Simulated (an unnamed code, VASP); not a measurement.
Two plane-wave programs on MgSi

INCAR

```
SYSTEM = MgSi
  PREC = Accurate
  ENCUT = 520
  EDIFF = 1E-7
  ISMEAR = 0
  SIGMA = 0.1
  LREAL = .FALSE.
  LASPH = .TRUE.
  NELM = 100
  ALGO = Normal
  ISIF = 2
  LWAVE = .FALSE.
  LCHARG = .FALSE.
  GGA = PE
  NBANDS = 14
```

File KPOINTS:

```
regular mesh
0
G
  6 6 2
  0 0 0
```

Contents of POSCAR:

```
MgSi
1.0
    2.8559353600      0.0000000000      0.0000000000
    0.0000000000      2.8559353600      0.0000000000
    0.0000000000      0.0000000000     11.4237414300
Mg Si
2 2
Direct
    0.0000000000      0.0000000000      0.3750000000
    0.0000000000      0.0000000000      0.6250000000
    0.0000000000      0.0000000000      0.8750000000
    0.0000000000      0.0000000000      0.1250000000
```

Input for the unnamed code:

```yaml
crystal:
  lattice:
    - [2.85593536, 0.0, 0.0]
    - [0.0, 2.85593536, 0.0]
    - [0.0, 0.0, 11.42374143]
  atoms:
    - { symbol: Mg, position: [0.0, 0.0, 0.375] }
    - { symbol: Mg, position: [0.0, 0.0, 0.625] }
    - { symbol: Si, position: [0.0, 0.0, 0.875] }
    - { symbol: Si, position: [0.0, 0.0, 0.125] }
basis:
  ecutwfc: 420
kpoints:
  mp_grid: { grid: [6, 6, 2] }
hamiltonian:
  xc: pbe
scf:
  occupations: { method: gaussian, width: 0.1 }
  lower_state_search: "off"
output:
  forces: true
  stress: true
  eigenvalues: true
```

Alike in both runs: task single point; functional PBE; k mesh 6 × 6 × 2; occupations gaussian, width 0.1 eV; no spin polarisation.

|  | VASP | unnamed code |
| --- | --- | --- |
| version | VASP 6.6.1 | unnamed code |
| potentials or method | VASP PAW PBE potentials, release 64 (Mg, Si) | scalar-relativistic, plane waves, PAW |
| plane-wave cutoff (eV) | 520 | 420 |
| valence electrons in the cell | 12 | 28 |

VASP gave:

* gap on the k mesh at the Fermi level (eV): none
* pressure (GPa): -5.3
* largest component of the traceless stress (GPa): 0.96
* rms of the force components (eV/Å): 0.322

Task: What did the unnamed code give for the same quantities?

Result: gap on the k mesh at the Fermi level (eV): none; pressure (GPa): -5.2; largest component of the traceless stress (GPa): 0.96; rms of the force components (eV/Å): 0.323.

Atom by atom the forces differ by 0.001 eV/Å (rms over components). A gap of «none» marks a metal or a gap that the smearing closes. The two sets of potentials don't hold the same shells in valence.

Caveats: the k mesh is coarse (spacing up to 0.37 Å⁻¹), so the values aren't converged.

Run times:

- unnamed code: 2.6 s of wall time on 1 thread of an Arm Neoverse V2, started by `dft run input.yaml --threads 1 --pin off --max-ram 2048MiB --backend cpu --events-out ev --progress --plain --runs-dir out`.

Each time is that of a single run on a shared host, so it is rough. A time includes anything else that the run computed. The unnamed code was a development build. These times show the scale of the cost.
